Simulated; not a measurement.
# Gaps and volumes of ordered (Al,Ga)2O3 (corundum)

Small ordered supercells, each relaxed with r2SCAN in a PAW code; x is the share of Ga. They stand for particular orderings, not for the random alloy. Simulated, non-magnetic, generated structures, which need not be known phases.

Al3GaO6 (R3, 10 atoms):
Space group R3:H (No. 146). a = 4.816 Å, b = 4.816 Å, c = 13.103 Å, α = 90.00°, β = 90.00°, γ = 120.00°
```tsv
atom	site	symmetry	x	y	z
Al	3a	3.	0.6667	0.3333	0.1865
Al	3a	3.	0.3333	0.6667	0.3149
Al	3a	3.	0.3333	0.6667	0.0158
Ga	3a	3.	0.0000	0.0000	0.1423
O	9b	1	0.6522	0.0259	0.0832
O	9b	1	0.6908	0.6870	0.2526
```

AlGaO3 (R32, 10 atoms):
Space group R32:H (No. 155). a = 4.876 Å, b = 4.876 Å, c = 13.211 Å, α = 90.00°, β = 90.00°, γ = 120.00°

| atom | site | symmetry | x | y | z |
| --- | --- | --- | --- | --- | --- |
| Al | 6c | 3. | 0.3333 | 0.6667 | 0.0637 |
| Ga | 6c | 3. | 0.6667 | 0.3333 | 0.2290 |
| O | 9e | .2 | 0.0388 | 0.6667 | 0.1667 |
| O | 9d | .2 | 0.6835 | 0.6835 | 0.0000 |

AlGaO3 (R3c, 10 atoms):
Space group R3c:H (No. 161). a = 4.873 Å, b = 4.873 Å, c = 13.186 Å, α = 90.00°, β = 90.00°, γ = 120.00°
```
atom  site  symmetry       x       y       z
  Al    6a        3.  0.6667  0.3333  0.1839
  Ga    6a        3.  0.3333  0.6667  0.3086
   O   18b         1  0.6488  0.0200  0.0858
```

AlGa3O6 (R3, 10 atoms):
Space group R3:H (No. 146). a = 4.929 Å, b = 4.929 Å, c = 13.325 Å, α = 90.00°, β = 90.00°, γ = 120.00°
```
atom  site  symmetry       x       y       z
  Al    3a        3.  0.0000  0.0000  0.1496
  Ga    3a        3.  0.3333  0.6667  0.0252
  Ga    3a        3.  0.3333  0.6667  0.3114
  Ga    3a        3.  0.6667  0.3333  0.1880
   O    9b         1  0.6992  0.9960  0.2474
   O    9b         1  0.3501  0.0303  0.0834
```

d is direct, i indirect.

| cell | x | volume (Å³/atom) | gap, PBE (eV) | gap, r2SCAN (eV) | gap, HSE06 (eV) |
| --- | --- | --- | --- | --- | --- |
| Al2O3 (corundum sites, R-3c) | 0 | 8.49 | 6.24 d (Γ) | 7.14 d (Γ) | 8.11 d (Γ) |
| Al3GaO6 (R3, 10 atoms) | 0.250 | 8.77 | – | 5.77 i ((-0.135, -0.016, 0.120) → Γ) | 6.84 i ((-0.135, -0.016, 0.120) → Γ) |
| AlGaO3 (R32, 10 atoms) | 0.500 | 9.07 | 4.20 i (Γ–S₀ (0.40) → Γ) | 4.96 i (Γ–S₀ (0.40) → Γ) | 6.03 i (Γ–S₀ (0.40) → Γ) |
| AlGaO3 (R3c, 10 atoms) | 0.500 | 9.04 | 4.07 i (Γ–S₀ (0.40) → Γ) | 4.81 i (Γ–S₀ (0.40) → Γ) | 5.88 i (Γ–S₀ (0.40) → Γ) |
| AlGa3O6 (R3, 10 atoms) | 0.750 | 9.34 | 3.48 i (Γ–S₀ (0.40) → Γ) | 4.20 i ((0.010, 1/6, -0.146) → Γ) | 5.27 i ((0.010, 1/6, -0.146) → Γ) |
| Ga2O3 (corundum sites, R-3c) | 1 | 9.64 | 2.85 i (Γ–S₀ (0.45) → Γ) | 3.55 i (Γ–S₀ (0.45) → Γ) | 4.62 i (Γ–S₀ (0.45) → Γ) |

Against the straight line between the end members the volume departs by -0.1 % (Al3GaO6 (R3, 10 atoms)), 0.0 % (AlGaO3 (R32, 10 atoms)), -0.3 % (AlGaO3 (R3c, 10 atoms)), -0.1 % (AlGa3O6 (R3, 10 atoms)).

Q: Which of the orderings at x = 0.500 has the lowest r2SCAN energy?

A: AlGaO3 (R3c, 10 atoms); above it AlGaO3 (R32, 10 atoms) by 6 meV an atom.

Where an edge lies off the special points, it is a point of the mesh or the k point where a search put PBE's edge or least direct gap, reused for the other functionals, whose own edges may lie a little apart.

Coordinates of k points refer to the reciprocal vectors of the primitive cell of the runs.

The meshes of the hybrids are coarse, so their gaps aren't converged to the digits shown.

Wall time of the runs with 10 atoms in the input: PBE band structure (6 runs), 4 to 16 s each on 2 threads; r2SCAN single point (6 runs), 6.4 to 21 s each on 2 threads; HSE06 single point (6 runs), 21 to 89 s each on one NVIDIA H100 GPU, with 2 threads; PBE relaxation (6 runs), 5.6 to 90 s each on 2 threads; r2SCAN relaxation (6 runs), 24 to 98 s each on 2 threads. They ran on 2 threads of AMD EPYC 7R13 (Zen 3), plus one NVIDIA H100 GPU for 6 of the runs. Launch command of the longest: `dft run input.yaml --threads 2 --pin off --max-ram 29491MiB --backend cpu --events-out ev --progress --plain --runs-dir out`. This isn't a like-for-like benchmark. The hosts were shared, and the program was a development build.
